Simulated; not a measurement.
This run works on a generated trial structure, not on a known crystal.

Input and command of a plane-wave DFT calculation:

```yaml
crystal:
  lattice:
    - [5.2581186054, 0.0, 0.0090917516]
    - [0.0, 3.7799174525, 0.0]
    - [-0.04295396, 0.0, 6.3712127618]
  atoms:
    - { symbol: Zn, position: [0.3283482337, 0.6624219682, 0.000945838] }
    - { symbol: Zn, position: [0.4975828582, 0.9246537319, 0.3642929334] }
    - { symbol: Zn, position: [0.6716517663, 0.1624219682, 0.999054162] }
    - { symbol: Zn, position: [0.5024171418, 0.4246537319, 0.6357070666] }
    - { symbol: Cl, position: [0.0013449986, 0.4126978301, 0.2290663045] }
    - { symbol: Cl, position: [0.9986550014, 0.9126978301, 0.7709336955] }
basis:
  ecutwfc: 500
kpoints:
  mp_grid: { grid: [6, 8, 6] }
  band_path:
    path:
      - [0.0, 0.0, 0.0]
      - [0.0, 0.5, 0.0]
      - [0.0, 0.5, 0.5]
      - [0.0, 0.0, 0.5]
      - [0.0, 0.0, 0.0]
      - [-0.5, 0.0, 0.5]
      - [-0.5, 0.5, 0.5]
      - [0.0, 0.5, 0.0]
      - [-0.5, 0.5, 0.0]
      - [-0.5, 0.0, 0.0]
      - [0.0, 0.0, 0.0]
    npoints: 14
hamiltonian:
  xc: r2scan
scf:
  occupations: { method: gaussian, width: 0.1 }
  n_extra_bands: 15
output:
  forces: true
  stress: true
  eigenvalues: true
  populations: true
  dos: { projected: true, de: 0.02, nscf_kmesh: { grid: [8, 10, 8] } }
  bader: true
  write_density: true
  write_potential: true
  elf: true
  volumetric_format: npy
```

```bash
dft run input.yaml --threads 1 --pin off --max-ram 2560MiB --backend cpu --events-out ev --progress --plain --runs-dir out
```

Processor: Arm Neoverse V1, 1 thread, on a host shared with other jobs.

Task: Estimate time, memory and problem size.

Result: About 7.9 min, peak memory 1.2 GiB. It solves 46 bands at 100 k points (after reduction by symmetry) with about 3239 plane waves, in 10 SCF iterations.
